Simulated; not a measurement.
# Structures of BePd$_{3}$O$_{4}$: which is lowest?

Plane-wave DFT with scalar-relativistic PAW potentials, cutoff 420 eV, Γ-centred meshes chosen by cell and gap, Gaussian smearing with energies taken to zero width. Every cell was relaxed (cell and atoms) in a run of its own, within the symmetry of its start. Functional: PBE.

Relaxed structures (starts from databases or built by putting these elements on another compound's sites):
A. I-43m, 8 atoms in the computed cell, a = 5.541 Å; sites (symmetry × multiplicity) Be -43m × 2, Pd -42.m × 6, O .3m × 8; start: built
B. P4/mmm, 8 atoms in the computed cell, a = 3.463 Å, c = 7.690 Å; sites (symmetry × multiplicity) Be 4/mmm × 1, Pd 4/mmm × 1 + 4mm × 2, O 2mm. × 4; start: built

Rank them by energy. Could pressure change the order?

| structure | group | E − E(lowest) (meV/atom) | V (Å³/atom) | gap on mesh (eV) |
| --- | --- | --- | --- | --- |
| A | I-43m | 0.0 | 10.63 | 0.00 |
| B | P4/mmm | 585 | 11.53 | 0.00 |

A is lowest, 585 meV/atom under B. The lowest is also the densest of these, so pressure wouldn't bring one of the others in at first order. Other structures may lie lower than all of these, and vibrations aren't counted.

Spin polarisation was left out, and a magnetic state may lie lower.

Of two timed runs behind this (PBE cell relaxation; inputs of 8 atoms), the shorter took 65 s of wall time and the longer 2.7 min, on one thread of Arm Neoverse V2. Launch command: `dft run input.yaml --threads 1 --pin off --max-ram 2560MiB --backend cpu --events-out ev --progress --plain --runs-dir out`. The hosts were shared, and the program was a development build.
